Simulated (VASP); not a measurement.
# GaAs: response to an epitaxial strain

GaAs, F-43m (no. 216), 8 atoms in the cell. PBE, relaxations at fixed in-plane lattice; PAW potentials As, Ga_d (PBE set).

## Input

INCAR.step1:
```
  ALGO = Normal
  EDIFF = 1E-8
  EDIFFG = -0.002
  ENCUT = 500
  IBRION = 2
  ISIF = 3
  ISMEAR = 0
  KPAR = 4
  LASPH = True
  LCHARG = False
  LREAL = False
  LWAVE = False
  NELM = 100
  NSW = 60
  POTIM = 0.5
  PREC = Accurate
  SIGMA = 0.05
```

INCAR.step2, as INCAR.step1 but for:
```
- EDIFFG = -0.002
+ EDIFFG = -5E-4
+ LATTICE_CONSTRAINTS = .FALSE. .FALSE. .TRUE.
```

KPOINTS:
```
Automatic mesh
0
Gamma
  6 6 6
  0 0 0
```

POSCAR.step1:
```
GaAs
1.0
    5.6537000000      0.0000000000      0.0000000000
    0.0000000000      5.6537000000      0.0000000000
    0.0000000000      0.0000000000      5.6537000000
As Ga
4 4
Direct
    0.2500000000      0.2500000000      0.2500000000
    0.2500000000      0.7500000000      0.7500000000
    0.7500000000      0.2500000000      0.7500000000
    0.7500000000      0.7500000000      0.2500000000
    0.0000000000      0.0000000000      0.0000000000
    0.0000000000      0.5000000000      0.5000000000
    0.5000000000      0.0000000000      0.5000000000
    0.5000000000      0.5000000000      0.0000000000
```

POSCAR.step2:
```
GaAs
1.0
    5.7497634180      0.0000000000      0.0000000000
    0.0000000000      5.7497634180      0.0000000000
    0.0000000000      0.0000000000      5.7497634180
As Ga
4 4
Direct
    0.2500000000      0.2500000000      0.2500000000
    0.2500000000      0.7500000000      0.7500000000
    0.7500000000      0.2500000000      0.7500000000
    0.7500000000      0.7500000000      0.2500000000
    0.0000000000      0.0000000000      0.0000000000
    0.0000000000      0.5000000000      0.5000000000
    0.5000000000      0.0000000000      0.5000000000
    0.5000000000      0.5000000000      0.0000000000
```

POSCAR.step4:
```
GaAs
1.0
    5.7210146009      0.0000000000      0.0000000000
    0.0000000000      5.7210146009      0.0000000000
    0.0000000000      0.0000000000      5.7497634180
As Ga
4 4
Direct
    0.2500000000      0.2500000000      0.2500000000
    0.2500000000      0.7500000000      0.7500000000
    0.7500000000      0.2500000000      0.7500000000
    0.7500000000      0.7500000000      0.2500000000
    0.0000000000      0.0000000000      0.0000000000
    0.0000000000      0.5000000000      0.5000000000
    0.5000000000      0.0000000000      0.5000000000
    0.5000000000      0.5000000000      0.0000000000
```

POSCAR.step6:
```
GaAs
1.0
    5.7353890094      0.0000000000      0.0000000000
    0.0000000000      5.7353890094      0.0000000000
    0.0000000000      0.0000000000      5.7497634180
As Ga
4 4
Direct
    0.2500000000      0.2500000000      0.2500000000
    0.2500000000      0.7500000000      0.7500000000
    0.7500000000      0.2500000000      0.7500000000
    0.7500000000      0.7500000000      0.2500000000
    0.0000000000      0.0000000000      0.0000000000
    0.0000000000      0.5000000000      0.5000000000
    0.5000000000      0.0000000000      0.5000000000
    0.5000000000      0.5000000000      0.0000000000
```

POSCAR.step8:
```
GaAs
1.0
    5.7641378265      0.0000000000      0.0000000000
    0.0000000000      5.7641378265      0.0000000000
    0.0000000000      0.0000000000      5.7497634180
As Ga
4 4
Direct
    0.2500000000      0.2500000000      0.2500000000
    0.2500000000      0.7500000000      0.7500000000
    0.7500000000      0.2500000000      0.7500000000
    0.7500000000      0.7500000000      0.2500000000
    0.0000000000      0.0000000000      0.0000000000
    0.0000000000      0.5000000000      0.5000000000
    0.5000000000      0.0000000000      0.5000000000
    0.5000000000      0.5000000000      0.0000000000
```

POSCAR.step10:
```
GaAs
1.0
    5.7785122351      0.0000000000      0.0000000000
    0.0000000000      5.7785122351      0.0000000000
    0.0000000000      0.0000000000      5.7497634180
As Ga
4 4
Direct
    0.2500000000      0.2500000000      0.2500000000
    0.2500000000      0.7500000000      0.7500000000
    0.7500000000      0.2500000000      0.7500000000
    0.7500000000      0.7500000000      0.2500000000
    0.0000000000      0.0000000000      0.0000000000
    0.0000000000      0.5000000000      0.5000000000
    0.5000000000      0.0000000000      0.5000000000
    0.5000000000      0.5000000000      0.0000000000
```

Commands (each step's output is kept before the next begins):
```
cat potpaw_PBE.64/As/POTCAR potpaw_PBE.64/Ga_d/POTCAR > POTCAR
cp INCAR.step1 INCAR
cp POSCAR.step1 POSCAR
mpirun -np 4 vasp_std > vasp.out
# POSCAR: the relaxed cell with a and b scaled by 1
cp INCAR.step2 INCAR
cp POSCAR.step2 POSCAR
mpirun -np 4 vasp_std > vasp.out
cp CONTCAR POSCAR
mpirun -np 4 vasp_std > vasp.out
# POSCAR: the relaxed cell with a and b scaled by 0.995
cp POSCAR.step4 POSCAR
mpirun -np 4 vasp_std > vasp.out
cp CONTCAR POSCAR
mpirun -np 4 vasp_std > vasp.out
# POSCAR: the relaxed cell with a and b scaled by 0.9975
cp POSCAR.step6 POSCAR
mpirun -np 4 vasp_std > vasp.out
cp CONTCAR POSCAR
mpirun -np 4 vasp_std > vasp.out
# POSCAR: the relaxed cell with a and b scaled by 1.0025
cp POSCAR.step8 POSCAR
mpirun -np 4 vasp_std > vasp.out
cp CONTCAR POSCAR
mpirun -np 4 vasp_std > vasp.out
# POSCAR: the relaxed cell with a and b scaled by 1.005
cp POSCAR.step10 POSCAR
mpirun -np 4 vasp_std > vasp.out
cp CONTCAR POSCAR
mpirun -np 4 vasp_std > vasp.out
```

## Result

- d ln c / d ln a, c relaxed at each in-plane lattice: -0.83
- Biaxial modulus (GPa): 105

Cells held at set in-plane strains, c relaxed:

| In-plane strain (%) | c (Å) | In-plane stress (GPa, compression positive) | Energy (meV/atom) | Gap on the mesh (eV) |
|---|---|---|---|---|
| -0.5 | 5.7745 | 0.55 | 0.4 | 0.17 |
| -0.2 | 5.7625 | 0.28 | 0.1 | 0.16 |
| 0.0 | 5.7507 | 0.01 | 0.0 | 0.15 |
| 0.2 | 5.7385 | -0.25 | 0.1 | 0.11 |
| 0.5 | 5.7266 | -0.51 | 0.4 | 0.07 |

VASP 6.6.1 took 840 s on 4 cores (Intel Xeon 6975P-C (Granite Rapids)), a shared host.
